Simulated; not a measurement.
The calculation used DFT PBE, scalar-relativistic, plane waves, PAW. Cutoff 420 eV, Γ-centred meshes of about 0.25 Å⁻¹ or finer for metals and 0.3 Å⁻¹ for insulators (2π included), Gaussian smearing. No spin polarisation.

Relaxed forms of AlH7:

Cell 1. Space group P1 (No. 1), triclinic, a = 4.684 Å, b = 7.999 Å, c = 8.076 Å, α = 61.1°, β = 84.2°, γ = 83.3°. Around Al on its first site lie 6 H at 1.76–1.77 Å; Al on its second site has 6 H at 1.76–1.77 Å; H on its first site is surrounded by 1 H at 0.75 Å; around H on its second site lies 1 H at 0.75 Å; 12 more sites not described.

Cell 2. Space group P-62m (No. 189), hexagonal, a = 5.631 Å, c = 5.675 Å. Around Al lie 3 H at 1.59 Å; around H on a site of symmetry 3 lies 1 H at 0.75 Å; H on a site of symmetry m2m has 1 Al at 1.59 Å.

Cell 3. Space group P4mm (No. 99), tetragonal, a = 3.393 Å, c = 8.441 Å. Al is surrounded by 1 H at 1.58 Å and 4 H at 1.78 Å; H on a site of symmetry m is surrounded by 1 H at 0.74 Å; H on a site of symmetry 2mm has 2 Al at 1.78 Å; H on a site of symmetry 4mm has 1 Al at 1.58 Å.

Problem. How do gap and energy differ between these forms?

Solution. Gaps on the mesh: 4.06 eV for cell 2, 2.57 eV for cell 1, 1.54 eV for cell 3. Lowest in energy is cell 1; cell 3 lies 23 meV/atom higher and cell 2 lies 96 meV/atom higher. The widest gap doesn't belong to the lowest form. Counting H atoms around Al (those within 1.25 times the shortest such distance or 1.15 times the sum of covalent radii; a plus sign parts nearer from farther groups): cell 1 (P1, 16.4 Å³/atom) has Al 6 and H–H pairs as short as in free H₂ molecules (shortest 0.75 Å); cell 2 (P-62m, 19.5 Å³/atom) has Al 3 and H–H pairs as short as in free H₂ molecules (shortest 0.75 Å); cell 3 (P4mm, 12.1 Å³/atom) has Al 1+4 and H–H pairs as short as in free H₂ molecules (shortest 0.74 Å).

Gaps are read on each cell's k mesh and can be smaller between its points; Kohn–Sham gaps at this level usually fall short of measured ones. Even the lowest cell shown lies +0.07 eV/atom against the elements' standard structures at this level. No dispersion correction is applied, so the spacing and binding between layers, chains or molecules are poorly described (P1, P-62m, P4mm), and this can change margins and order among such cells. With hydrogen, zero-point motion can shift such differences by 10 meV/atom or more. With atoms moved at random, cell 1 came back. Cell 2 and cell 3 had no clear such test and can be saddle points. Some structure types and database cells were kept out of the candidates from the start, so a known form may be missing.

Wall times, where recorded: PBE cell relaxation (3 runs, 8 to 16 atoms), 7.2 s to 6.8 min each on one thread; PBE phonon run, 9.5 min on 3 threads. They ran on Arm Neoverse V2. Launch command of the longest: `dft run input.yaml --threads 3 --pin off --max-ram 7680MiB --backend cpu --events-out ev --progress --plain --runs-dir out`. This isn't a like-for-like benchmark. The hosts were shared with other jobs. The program was a development build.
